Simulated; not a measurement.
MgZn₂O₃: a bulk modulus from differences

It was reached by relaxing an invented guess, and it needn't be the stable form of this composition.

Computed with an electronic-structure code, DFT PBE, scalar-relativistic, plane waves, PAW. Cutoff 420 eV, Γ-centred 6×6×6 mesh (12-atom cell), Gaussian smearing of 0.02 eV, no spin polarisation.

```cif
data_structure
_symmetry_space_group_name_H-M 'Cmc2_1'
_symmetry_Int_Tables_number 36
_cell_length_a 9.8472
_cell_length_b 5.6854
_cell_length_c 5.2621
_cell_angle_alpha 90.000
_cell_angle_beta 90.000
_cell_angle_gamma 90.000
_cell_volume 294.60
loop_
_atom_site_label
_atom_site_type_symbol
_atom_site_symmetry_multiplicity
_atom_site_Wyckoff_symbol
_atom_site_fract_x
_atom_site_fract_y
_atom_site_fract_z
_atom_site_occupancy
Mg1 Mg 4 a 0.50000 0.16855 0.50112 1
Zn1 Zn 8 b 0.33335 0.33204 0.99847 1
O1 O 8 b 0.33430 0.33352 0.38096 1
O2 O 4 a 0.50000 0.16280 0.88003 1
```

The cell was set to several volumes, with shape and atoms relaxed at each where symmetry leaves them free. Pressure is positive in compression, and energies count from the lowest row.

| row | V (Å³/atom) | P (GPa) | ΔE (meV/atom) | gap on mesh (eV) |
| --- | --- | --- | --- | --- |
| 1 | 10.802 | 20.77 | 85.5 | 1.96 |
| 2 | 11.170 | 14.29 | 45.4 | 1.87 |
| 3 | 11.538 | ? | ? | ? |
| 4 | 11.907 | 4.04 | 4.5 | 1.70 |
| 5 | 12.275 | 0.02 | 0.0 | 1.62 |
| 6 | 12.643 | -3.42 | 4.0 | 1.55 |
| 7 | 13.011 | -6.36 | 15.3 | 1.48 |
| 8 | 13.502 | -9.61 | 40.0 | 1.38 |

Question: Find B = −V·ΔP/ΔV from rows 4 and 6 and from rows 1 and 2, and from the two its slope B′ and its value B0 at zero pressure.

Answer: Rows 4 and 6 give −(11.907 + 12.643)/2 × (-3.42 − (4.04))/(12.643 − 11.907) = 124.4 GPa at a mean pressure of 0.31 GPa. Rows 1 and 2 give −(10.802 + 11.170)/2 × (14.29 − (20.77))/(11.170 − 10.802) = 193.4 GPa at a mean pressure of 17.53 GPa. So B′ = (193.4 − 124.4)/(17.53 − (0.31)) = 4.01 and B0 = 124.4 − 4.01 × (0.31) = 123.2 GPa. A third-order Birch–Murnaghan fit to all the energies gives B0 = 123.7 GPa and B′ = 4.2.

Question: Estimate the pressure and energy of row 3.

Answer: From row 5, V0 = 12.275 × (1 + (0.02)/123.2) = 12.277 Å³/atom. Murnaghan's form P = (B0/B′)·[(V0/V)^B′ − 1] gives (123.2/4.01) × [(12.277/11.538)^4.01 − 1] = 8.68 GPa; the computed pressure is 8.76 GPa, so the estimate is off by -0.08 GPa. The work of compression from row 4, with the mean of the two pressures, gives ΔE = 4.5 + (8.68 + 4.04)/2 × (11.907 − 11.538)/160.2 × 1000 = 19.1 meV/atom (1 eV/Å³ = 160.2 GPa); the computed value is 19.1 meV/atom.

Question: Fit the gap against pressure through the other rows and estimate it at the computed pressure of row 3.

Answer: Over the 7 rows the mean pressure is 2.8186 GPa and the mean gap is 1.651 eV. The sums of products of deviations are S_xx = 740.8 and S_xy = 13.77, so the slope is 13.77/740.8 = 0.01859 (r = 0.99, rms misfit 0.02 eV). At 8.76 GPa the line gives 1.651 + (0.01859) × (8.76 − 2.8186) = 1.76 eV. The computed value is 1.78 eV, so the line is off by -0.02 eV, no more than the largest miss among the fitted rows (0.04 eV).

Kohn–Sham gaps at this level usually fall short of measured ones. All volumes keep the k mesh of the relaxed cell. A later test with randomly moved atoms came back to the same energy, though modes that don't fit the test's cell weren't probed.

Wall times with 12 atoms in the input, where recorded: PBE cell relaxation (2 runs), 36 s to 4.8 min each; PBE fixed-volume relaxation (7 runs), 2.5 to 3.9 min each. They ran on one thread of Intel Xeon Platinum 8259CL (Skylake/Cascade Lake). Launch command: `dft run input.yaml --threads 1 --pin off --max-ram 2560MiB --backend cpu --events-out ev --progress --plain --runs-dir out`. This isn't a like-for-like benchmark. The hosts were shared with other jobs. The program was a development build.
